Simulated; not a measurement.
# MgCdTe2: the cost of one run

Program: an electronic-structure code. Level of theory: DFT PBE, scalar-relativistic, plane waves, PAW. These are calculated values, not measurements.

### 1 The system as given

Symmetry: R3m, No. 160, trigonal system. The conventional cell has a = 4.611 Å, b = 4.611 Å, c = 22.520 Å, α = 90.00°, β = 90.00°, γ = 120.00°. Around Mg (site symmetry 3m) lie 4 Te at 2.80 to 2.81 Å. Cd (site symmetry 3m) is surrounded by 4 Te at 2.84 Å. Around Te (site symmetry 3m) lie 3 Mg at 2.81 Å and 1 Cd at 2.84 Å. Te (site symmetry 3m) has 1 Mg at 2.80 Å and 3 Cd at 2.84 Å as nearest neighbours.

Coordinates:

```
CELL_PARAMETERS angstrom
2.30559 1.33114 7.50661
-2.30559 1.33114 7.50661
0.00000 -2.66227 7.50661
ATOMIC_POSITIONS crystal
Mg 0.50082 0.50082 0.50082
Cd 0.99949 0.99949 0.99949
Te 0.87339 0.87339 0.87339
Te 0.37630 0.37630 0.37630
```

The structure comes from the Materials Project (structure only).

### 2 A distortion that keeps the symmetry

What differs from the listed cell: strain xx, yy, zz, yz, xz, xy = +2.8, +2.8, +5.8, +0.0, +0.0, +0.0 %; atoms moved by 0.06 Å root mean square, at most 0.09 Å.

Contents of input.yaml:

```yaml
crystal:
  lattice:
    - [2.3710966102, 1.3689532662, 7.9450662578]
    - [-2.3710966102, 1.3689532662, 7.9450662578]
    - [0.0, -2.7379065323, 7.9450662578]
  atoms:
    - { symbol: Mg, position: [0.5010808877, 0.5010808877, 0.5010808877] }
    - { symbol: Cd, position: [0.9953962346, 0.9953962346, 0.9953962346] }
    - { symbol: Te, position: [0.8767538119, 0.8767538119, 0.8767538119] }
    - { symbol: Te, position: [0.3767700658, 0.3767700658, 0.3767700658] }
basis:
  ecutwfc: 420
kpoints:
  mp_grid: { grid: [9, 9, 9] }
hamiltonian:
  xc: pbe
scf:
  occupations: { method: gaussian, width: 0.02 }
output:
  forces: true
  stress: true
  eigenvalues: true
  write_density: true
  write_potential: true
  elf: true
  volumetric_format: npy
```

On the command line:

```sh
dft run input.yaml --threads 1 --pin off --max-ram 1331MiB --backend cpu --events-out ev --progress --plain --runs-dir out
```

What time and memory should one allow on 1 thread of an x86-64 CPU, shared host?

About 23 s, with a peak of 0.67 GiB.
